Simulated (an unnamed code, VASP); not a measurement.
# Al26BN27 (B_Al) in two plane-wave programs

Aim: how closely do two programs agree when they are given the same cell, functional and k mesh? The cell is taken from a series of runs on this material, whose earlier steps may have relaxed, scaled, displaced or heated it; both programs get it as it stands.

Method: plane waves, with VASP 6.6.1 beside it; r2SCAN, in the unnamed code.

## (1) Starting point

The cell holds 54 atoms: 26 Al, 27 N and 1 B. Cell: a = 9.269 Å, b = 9.269 Å, c = 9.269 Å, α = 60.0°, β = 60.0°, γ = 60.0°. It derives from AlN (AlN (F-43m)). Nearest the centre at fractional (0.333, 0.667, 0.667): B54 at 0.02 Å, N41 at 1.63 Å, N35 at 1.69 Å, N44 at 1.69 Å, N43 at 1.72 Å, Al13 at 3.03 Å, Al3 at 3.04 Å, Al12 at 3.04 Å. The cell carries charge −1.

Structure file:

```
Al N B
1.0
     0.00000    6.55419    6.55419
     6.55419    0.00000    6.55419
     6.55419    6.55419    0.00000
Al N B
26 27 1
Cartesian
  6.5454 6.5443 0.0081
  8.7238 2.1763 6.5562
  10.8856 4.4054 6.5696
  8.7260 6.5424 2.1908
  4.3607 2.1762 2.1996
  6.5477 4.3638 2.1895
  10.8872 6.5547 4.4020
  6.5477 2.1805 4.3723
  8.7167 4.3980 4.3982
  13.0930 8.7265 8.7293
  8.7351 4.3886 8.7193
  10.8850 6.5389 8.7038
  8.7470 8.6949 4.4130
  4.3617 4.3547 4.3787
  6.5121 6.6024 4.4650
  10.8855 8.7044 6.5524
  6.5724 4.3836 6.5472
  13.0920 10.9324 10.9368
  8.7259 6.5526 10.9329
  4.4196 8.6816 4.4271
  8.7258 10.9166 6.5636
  4.4092 6.5949 6.5130
  6.5092 8.6402 6.5041
  10.9047 10.9209 8.7425
  6.5724 6.5609 8.7233
  8.7146 8.7076 8.7095
  1.0876 1.0880 1.0964
  3.2677 3.2713 1.1018
  5.4557 5.4570 1.1033
  3.2670 1.0883 3.2857
  5.4539 3.2740 3.2850
  7.6224 5.4778 3.2998
  5.4574 1.0883 5.4702
  7.6424 3.2721 5.4689
  9.7183 5.5762 5.5867
  1.0833 3.2652 3.2948
  3.2687 5.4578 3.2883
  5.4438 7.6371 3.2180
  3.2666 3.2727 5.4716
  5.4499 5.4060 5.4741
  7.8239 7.5116 5.5980
  5.4537 3.2775 7.6465
  7.7449 5.5614 7.5529
  9.7119 7.5270 7.5409
  1.0894 5.4610 5.4694
  3.2285 7.6438 5.4717
  5.4391 9.8947 5.4741
  3.2771 5.4713 7.6420
  5.4463 7.6371 7.7080
  7.6200 9.8115 7.6327
  5.4559 5.4665 9.8363
  7.6434 7.6421 9.8399
  9.8281 9.8192 9.8507
  8.7493 6.5663 6.5386
```

## (2) the unnamed code: single point, r2SCAN

The unnamed code runs on its PAW soft_1 files.

With cell and atoms fixed, the geometry can't cause a difference; cores, projectors, grids and the points listed under the comparison can.

Input file input.yaml:

```yaml
crystal:
  checkpoint: "../qm1_M1.relax.run"
  host: checkpoint
total_charge: -1
basis:
  ecutwfc: 500
  xc_grid: 2
hamiltonian:
  xc: r2scan
  pseudopotentials: { kind: paw, paw: { folder: soft_1 } }
kpoints:
  mp_grid: { grid: [2, 2, 2], shift: [0.5, 0.5, 0.5] }
magnetization:
  spin_polarized: true
  initial_magnetization: 1
  spin_locking: { lock_magnetization: hard }
scf:
  occupations: { method: fermi_dirac, width: 0.01 }
  max_iter: 60
output:
  forces: true
  eigenvalues: true
  charged_corrections:
    epsilon: 4.64
    static_epsilon: 8.51
    defect_position: [0.333333, 0.666667, 0.666667]
  eigenstates: { localisation: true }
  populations: true
  efg: {}
  band_densities: [{ bands: [v1, v1] }, { bands: [c1, c1] }]
  write_density: true
  write_potential: true
  volumetric_format: npy
checkpoint:
  read: "../qm1_M1.relax.run"
  write: "../qm1_M1.point.run"
  compress: false
  write_wavefunctions: false
  write_every: 100000
```

Launch:

```bash
> dft run input.yaml --threads 4 --pin off --max-ram 7536MiB --backend cpu --events-out ev --progress --plain --runs-dir out
```

Numbers of over 12 decimals in the logs are rounded to 6 here.

The program printed:

```text
Warning: This run holds its total moment fixed (magnetization.spin_locking.lock_magnetization: hard) and mixes its density by anderson or broyden (scf.mixing.algorithm, typed or taken by auto). Slabs with a fixed moment have converged under broyden above another state at the same moment, at the default mixing steps and at smaller ones, and under scf.lower_state_search: standard, light or off a state that such a mixer [...]
crystal.checkpoint: the structure is that of <dir>, a `relax` run, at its step 9: its result, under r2scan at a charge of -1 e; 54 atoms read, 0 with a starting moment; crystal.structure_sha256 for this input is
Engine: dft, aarch64-unknown-linux-gnu
Pseudopotentials: kind: paw
Pseudopotential: Al, paw, valence charge 3, recommended cutoff 500 eV (meta_gga), soft_1/Al.paw
Pseudopotential: N, paw, valence charge 5, recommended cutoff 500 eV (meta_gga), soft_1/N.paw
Pseudopotential: B, paw, valence charge 3, recommended cutoff 500 eV (meta_gga), soft_1/B.paw
Functional definition: r2SCAN
  parameter k0 = 0.174
  parameter k1 = 0.065
  parameter a1 = 4.9479
  exchange = r2scan_x(k0 = k0, k1 = k1, a1 = a1)
  correlation = r2scan_c
Crystal: 54 atoms, lattice volume = 563.102 Å³
Basis set: ecut = 500 eV, 14331 PW (Γ), exchange–correlation on 144×144×144 points (8 copies of the dense FFT grid, shifted against one another)
Bands: 163, of which v1, the nominal top of the filled ones, is band 109 counted from 1 (108 counted from 0)
Symmetry: 1 space group operations
Space group: P1 (ITA 1), of the structure as read, at distance tolerance 8.3e-5 Å
Magnetic group: BNS 1.1 (UNI 1), of the structure as read, at distance tolerance 8.3e-5 Å
k-points: 4 of 8 (time reversal used)
Non-local potential: Al, projectors of the file, l = 0: 2, l = 1: 2, l = 2: 1
Non-local potential: N, projectors of the file, l = 0: 2, l = 1: 2, l = 2: 1
Non-local potential: B, projectors of the file, l = 0: 2, l = 1: 2, l = 2: 1
PAW form: soft (Blöchl's): semilocal exchange-correlation on the pseudo side does not see the compensation charge
PAW frozen core: Al, regenerated for the run's functional (the file was generated under x = pbe(κ = 0.804, μ = 0.219515), c = pbe(β = 0.066725))
PAW frozen core: N, regenerated for the run's functional (the file was generated under x = pbe(κ = 0.804, μ = 0.219515), c = pbe(β = 0.066725))
PAW frozen core: B, regenerated for the run's functional (the file was generated under x = pbe(κ = 0.804, μ = 0.219515), c = pbe(β = 0.066725))
PAW one-centre angular grid: Al, 302 points (default); XC on 160 Gauss nodes
PAW one-centre angular grid: N, 302 points (default); XC on 160 Gauss nodes
PAW one-centre angular grid: B, 302 points (default); XC on 223 of its mesh's 2233 points in the sphere
Initial density: read from a saved state, or passed on in memory by an earlier SCF of this step, an earlier step, the calling program or the single point that the run made first
Stability of the state it starts from, as read at its close in the collinear treatment: not read, because the mixer in use, unlike msr1, does not test its closes by its own steps (another_mixer); its run was given moments
Starting moments: Σ|m| = 1 μB on 54 of 54 sites; this step starts from the density that it was given
Initial wavefunctions: pseudopotential atomic-orbital guess — the wavefunctions supplied were not used: k-point sampling differs
Functional: x = r2scan, c = r2scan; τ floored in thin density (d = 2e-4 eV/Å³)
iter 1 solved again at ethr=6.98e-5 eV; its pass at ethr=3.10e-3 eV (dr2=1.52e-1 eV) is discarded
SCF iter   1: F=—  HF=-24670.107467 eV  |F-HF|=—  |Δ(HF+E_count)|=         —  Δρ=2.77e-3 (↑2.77e-3 ↓1.86e-3)  dr2=1.54e-1  dr2_τ=1.99e-3  dr2_m=4.77e-3  M=1.000 μB ∫|m|=1.081 μB  β_m=1.20  ethr=6.98e-5  ⟨swp⟩=9.0  Hψ=8561  notcnv=0  defer=2
preconditioner: auto → Resta (q_TF=auto, 2.327 Å⁻¹)  ε∞=3.7  [insulator: Δε(μ)=0.673 eV  Ē_g=14.105 eV  σ=0.010 eV  W_gap=1.00  n_scr=112 (ndim 8)  ℏωp=23.1 eV  f_vac=0.000  D(μ)=0.00/eV (n_scr^D=0)  ε∞_Penn≈3.7]
spin=Collinear: Resta preconditioning applied to the charge; magnetization (m = ρ↑ − ρ↓) channel mixes plain (no charge-response kernel on spin).
SCF iter   2: F=—  HF=-24670.088298 eV  |F-HF|=—  |Δ(HF+E_count)|=   1.92e-2  Δρ=1.45e-3 (↑1.45e-3 ↓1.29e-3)  dr2=7.27e-2  dr2_τ=2.12e-4  dr2_m=1.10e-4  M=1.000 μB ∫|m|=1.076 μB  β_m=1.20  ethr=6.98e-5  ⟨swp⟩=2.6  Hψ=2184  notcnv=0  defer=98  κ⁻¹=1.0e0(r=1)
[...]
F (periodic)     = -24670.081476  (uncorrected; the corrections below are reported, never added to it)
  E_corr1          = +0.542727  (monopole, q²α_M/2εL)
  F Makov-Payne    = n/a  (the rows are of the electrons' constant alone; dft place-levels tells what screens the charge)
  no potential alignment in this run, which stands beside a crystal: run the host's input off dft write-host-input, and read the two finished runs by dft place-levels (neither reads a slab, a wire or a sheet, whose cell leaves a vacuum)
--- Band table (eV; the first three rows and the last of 8) ---
  k-point 0 ↑: bands = [... 105 lower, 6.3999, 6.6006, 6.6173, 10.4423, 11.6229, 11.6584, 11.7125, 12.0426, ... 50 higher]
  k-point 1 ↑: bands = [... 105 lower, 6.3599, 6.4772, 6.5798, 10.3387, 11.3115, 11.8848, 12.1209, 12.5202, ... 50 higher]
  k-point 2 ↑: bands = [... 105 lower, 6.3674, 6.4830, 6.5786, 10.3675, 11.3174, 11.8906, 12.1201, 12.5156, ... 50 higher]
  k-point 3 ↓: bands = [... 105 lower, 6.3752, 6.5202, 6.5705, 10.9290, 11.8151, 11.9453, 12.4324, 12.5700, ... 50 higher]
--- Löwdin populations: 54 sites ---
  site symbol       q [e]    m [muB]
     0     Al      1.9029     0.0098
     1      N      6.0580     0.0020
     2     Al      1.9028     0.0153
     3      N      6.0561     0.0029
     4     Al      1.9123     0.0227
     5      N      6.0601     0.0029
     6     Al      1.9110     0.0079
     7      N      6.0582     0.0009
     8     Al      1.8993     0.0158
     9      N      6.0574     0.0019
    10     Al      1.9072     0.0085
    11      N      6.0461     0.0042
    12     Al      1.9099     0.0107
    13      N      6.0551     0.0035
    14     Al      1.8989     0.0092
    15      N      6.0587     0.0016
    16     Al      1.9177     0.0085
    17      N      5.8588     0.0026
    18     Al      1.9187     0.0178
    19      N      6.0363     0.0013
    20     Al      1.9154     0.0074
    21      N      6.0560     0.0027
    22     Al      1.9113     0.0208
    23      N      6.0462     0.0274
[...]
46     Al      1.9854     0.1131
    47      N      6.0455     0.0042
    48     Al      1.9242     0.0089
    49      N      6.0429     0.0014
    50     Al      1.9121     0.0177
    51      N      6.0589     0.0019
    52     Al      1.9176     0.0082
    53      N      6.0294     0.0026
  spilling = 0.008309 (of n_electrons = 217.000000)
--- Band densities, each state counted as filled ---
  window                                       electrons  max residual (eV)  cut levels
  bands: [v1, v1]                    1.000000 + 1.000000             3.3e-4           0
  bands: [c1, c1]                    1.000000 + 1.000000             3.8e-4           0
```

It took 2.2 min on 4 threads of Arm Neoverse V1, shared host; peak memory 3 GiB.

## (3) VASP: single point, r2SCAN

The same cell, functional, mesh and smearing now go to VASP, with its own data sets.

Lines of VASP's logs that name or quote its potential files are left out.

Input file INCAR:

```
SYSTEM = Al26BN27
PREC = Accurate
ENCUT = 580
EDIFF = 1E-06
NELM = 200
ISMEAR = -1
SIGMA = 0.01
LREAL = Auto
ALGO = Normal
METAGGA = R2SCAN
LASPH = .TRUE.
NELECT = 217
NBANDS = 152
ISPIN = 2
MAGMOM = 0 0 0 0 0 0 0 0 0 0 0 0 0 0 0.01 0 0 0 0 0.01 0 0.01 0.01 0 0 0 0 0 0 -0 0 -0 0 0 0 -0 -0 0.02 0 0.02 0.02 0 0 0 0 0.01 0.02 0 0.02 -0 0 0 -0 0.01
LORBIT = 11
LWAVE = .FALSE.
LCHARG = .FALSE.
ISIF = 2
ISYM = 0
NUPDOWN = 1
GGA_COMPAT = .FALSE.
LMIXTAU = .TRUE.
KPAR = 4
```

Input file POSCAR:

```
Al26BN27
1.0
    0.0000000000      6.5541898631      6.5541898631
    6.5541898631      0.0000000000      6.5541898631
    6.5541898631      6.5541898631      0.0000000000
Al N B
26 27 1
Direct
    0.0005372385      0.0006979832      0.9979558532
    0.0006601382      0.9996468347      0.3313820561
    0.0068227968      0.9955278652      0.6653340018
    0.0005547915      0.3337104143      0.9976468344
    0.0011567863      0.3344501985      0.3308808525
    0.0004278593      0.3336331699      0.6653744985
    0.0053005416      0.6663326404      0.9947769493
    0.0003898016      0.6667117532      0.3323016245
    0.0060610555      0.6649845796      0.6649586944
    0.3328224326      0.9990364566      0.9986133050
    0.3335890480      0.9967547629      0.3360001418
    0.3324398483      0.9955366821      0.6652317785
    0.3326828157      0.3406263753      0.9939352737
    0.3335082900      0.3345670200      0.3309089012
    0.3475055736      0.3337402313      0.6598437117
    0.3334692158      0.6662613560      0.9945906275
    0.3324959045      0.6664393418      0.3363323885
    0.6695808968      0.9990912445      0.9984167852
    0.6682427015      0.9998360614      0.3315105454
    0.6628694048      0.0125940458      0.6617194692
    0.6678451559      0.3335833117      0.9977498396
    0.6635987339      0.3301127394      0.3426112996
    0.6587454382      0.3336108233      0.6595191129
    0.6681745276      0.6657000010      0.9980792877
    0.6645969872      0.6663546687      0.3364230925
    0.6638902647      0.6649482383      0.6646708139
    0.0836721640      0.0836124785      0.0823336658
    0.0843220804      0.0837819937      0.4147874202
    0.0842644554      0.0840660318      0.7483392299
    0.0844501107      0.4168672220      0.0815930744
    0.0843070781      0.4168997068      0.4152238839
    0.0881345102      0.4153329433      0.7476408401
    0.0839962653      0.7506083945      0.0820493844
    0.0838110875      0.7506053472      0.4154239735
    0.1102066605      0.7421830390      0.7405736694
    0.4177982423      0.0848991629      0.0803829626
    0.4178550270      0.0838618764      0.4148613367
    0.4128076720      0.0781762927      0.7524142122
    0.4178713242      0.4169472381      0.0814540363
    0.4142524424      0.4209563295      0.4105647381
    0.4032301301      0.4508726587      0.7428466070
    0.4173103969      0.7493511419      0.0827466319
    0.4096191161      0.7427647485      0.4389091314
    0.4085902543      0.7419591955      0.7398329711
    0.7507325665      0.0837521702      0.0824679675
    0.7542488229      0.0805960108      0.4119959442
    0.7575060858      0.0776951771      0.7521704500
    0.7503768420      0.4155975540      0.0843963247
    0.7551451084      0.4208947122      0.4100715678
    0.7494574431      0.4150915939      0.7475274601
    0.7511926991      0.7495733742      0.0828526828
    0.7505610581      0.7507596693      0.4154307273
    0.7507982942      0.7521672437      0.7473522646
    0.3322792503      0.6653478416      0.6695711547
```

Input file KPOINTS:

```
Points of the shifted mesh
8
Reciprocal
 0.2500000000  0.2500000000  0.2500000000 1
 0.2500000000  0.2500000000  0.7500000000 1
 0.2500000000  0.7500000000  0.2500000000 1
 0.2500000000  0.7500000000  0.7500000000 1
 0.7500000000  0.2500000000  0.2500000000 1
 0.7500000000  0.2500000000  0.7500000000 1
 0.7500000000  0.7500000000  0.2500000000 1
 0.7500000000  0.7500000000  0.7500000000 1
```

Potentials, in the order of the species: Al, N and B (PBE family, release 64).

Launch:

```bash
> mpirun -np 8 vasp_std
```

The program printed:

```text
[banner, memory and clock lines left out]
running    8 mpi-ranks, on    1 nodes
[...]
|                                                                             |
|           W    W    AA    RRRRR   N    N  II  N    N   GGGG   !!!           |
|           W    W   A  A   R    R  NN   N  II  NN   N  G    G  !!!           |
|           W    W  A    A  R    R  N N  N  II  N N  N  G       !!!           |
|           W WW W  AAAAAA  RRRRR   N  N N  II  N  N N  G  GGG   !            |
|           WW  WW  A    A  R   R   N   NN  II  N   NN  G    G                |
|           W    W  A    A  R    R  N    N  II  N    N   GGGG   !!!           |
|                                                                             |
|     For optimal performance we recommend to set                             |
|       NCORE = 2 up to number-of-cores-per-socket                            |
|     NCORE specifies how many cores store one orbital (NPAR=cpu/NCORE).      |
|     This setting can greatly improve the performance of VASP for DFT.       |
[...]
DAV:   5    -0.621884705236E+03   -0.30977E-01   -0.30956E-01  6080   0.146E+00BRMIX: very serious problems
 the old and the new charge density differ
 old charge density:   216.00000 new  217.00000
BRMIX: very serious problems
 the old and the new charge density differ
 old charge density:   216.00000 new  217.00000
BRMIX: very serious problems
 the old and the new charge density differ
 old charge density:   216.00000 new  217.00000
BRMIX: very serious problems
 the old and the new charge density differ
 old charge density:   216.00000 new  217.00000
    0.455E+01
DAV:   6    -0.522605785365E+03    0.99279E+02   -0.21543E+02  5632   0.320E+01    0.204E+01
DAV:   7    -0.502080420816E+03    0.20525E+02   -0.99030E+00  5408   0.952E+00    0.116E+01
DAV:   8    -0.523208125639E+03   -0.21128E+02   -0.17153E+01  5408   0.114E+01    0.695E+00
DAV:   9    -0.500969728413E+03    0.22238E+02   -0.96380E+00  5048   0.962E+00    0.117E+00
[...]
DAV:  20    -0.505576497577E+03    0.55319E-05   -0.27347E-06  4024   0.620E-03    0.335E-03
DAV:  21    -0.505576505373E+03   -0.77959E-05   -0.26431E-06  3592   0.634E-03    0.218E-03
DAV:  22    -0.505576505946E+03   -0.57288E-06   -0.10878E-06  3240   0.408E-03
   1 F= -.50557651E+03 E0= -.50557651E+03  d E =-.402137E-11  mag=     1.0000
```

Hardware: 8 MPI ranks of Intel Xeon Platinum 8488C (Sapphire Rapids), shared host.

Parts of OUTCAR (step 3):

```text
  FREE ENERGIE OF THE ION-ELECTRON SYSTEM (eV)
  ---------------------------------------------------
  free  energy   TOTEN  =      -505.5765059458 eV

  energy  without entropy=     -505.5765059458  energy(sigma->0) =     -505.57650595

 magnetization (x)
# of ion       s       p       d       tot
------------------------------------------
    1        0.000   0.001   0.000   0.001
    2        0.001   0.003   0.000   0.003
    3        0.001   0.004   0.000   0.006
    4        0.000   0.002   0.000   0.002
    5        0.001   0.003   0.000   0.003
    6        0.000   0.002   0.000   0.002
    7        0.000   0.001   0.000   0.002
    8        0.000   0.001   0.000   0.001
    9        0.000   0.002   0.000   0.002
   10        0.001   0.003   0.000   0.004
   11        0.000   0.002   0.000   0.002
   12        0.001   0.004   0.000   0.005
   13        0.000   0.002   0.000   0.003
[...]
--------------------------------------------------
tot          0.072   0.162   0.000   0.234
```

The cell is charged against a uniform background. The gap is read on the k-mesh alone, so it is an upper bound where the band edges lie off the mesh. The PAW data sets were made with PBE, which is usual practice but a small mismatch for other functionals.

## (4) Side by side

Known differences besides the potentials themselves: VASP starts from the moments at which the unnamed code ended; VASP keeps PBE cores, the unnamed code makes them for the functional; the cutoff is 500 eV in the unnamed code and 580 eV in VASP (PREC = Accurate, projectors in real space). Total energies have different zeros and are not compared.

Both answers:

```tsv
quantity	unnamed code	VASP	difference
total moment, fixed by the input (μB)	1.00	1.00	0.00
```

Forces on 9 of the 54 atoms, those with the largest forces and the largest differences (eV/Å; atoms numbered as in POSCAR):

```tsv
atom	unnamed code x, y, z	VASP x, y, z
Al15	0.271, -0.272, -0.250	0.274, -0.277, -0.260
Al20	-0.272, 0.275, -0.226	-0.275, 0.279, -0.230
Al22	-0.208, -0.205, 0.276	-0.209, -0.210, 0.282
Al23	0.266, 0.305, 0.319	0.268, 0.313, 0.325
N35	-0.138, -0.094, -0.054	-0.113, -0.121, -0.081
N41	-0.340, 0.029, -0.075	-0.381, 0.064, -0.110
N44	-0.002, -0.001, -0.007	0.023, 0.025, 0.019
N47	0.047, -0.328, 0.020	0.048, -0.335, 0.018
N49	0.020, 0.020, -0.293	0.020, 0.017, -0.301
```

The forces differ by 8.5 meV/Å r.m.s., which is 8.0 % of the r.m.s. force of 0.105 eV/Å (both taken over all components). The cell carries a charge of -1 e against a uniform background, so its pressure also hangs on how the neutralising background is counted, and in a defect's cell a gap may be the spacing between its levels.

## (5) What came out

| Item | Value |
| --- | --- |
| r.m.s. force difference (single point, r2SCAN) | 8.5 meV/Å |

In words: The r.m.s. force difference is 8.5 meV/Å (single point, r2SCAN), within the 12 meV/Å picked in this series as the mark of a large difference. The single point, r2SCAN pair compares unlike magnetic states, so its differences don't measure the programs. How closely two codes agree says nothing of how well the functional describes the real material.

[Lines on the potential files, build, host, timing and source positions are cut from VASP's logs without a mark.]

[Logs are printed without paths, hosts, clocks, repeated set-up lines and the standing remarks that a program may print on its own settings, such as how far it seeks lower states.]

[Hosts, paths, dates, database ids (printed as entryN), source tags and the programs' standing remarks are cut or masked in the printed files.]

[VASP runs that did not converge can be left out without a line of their own.]
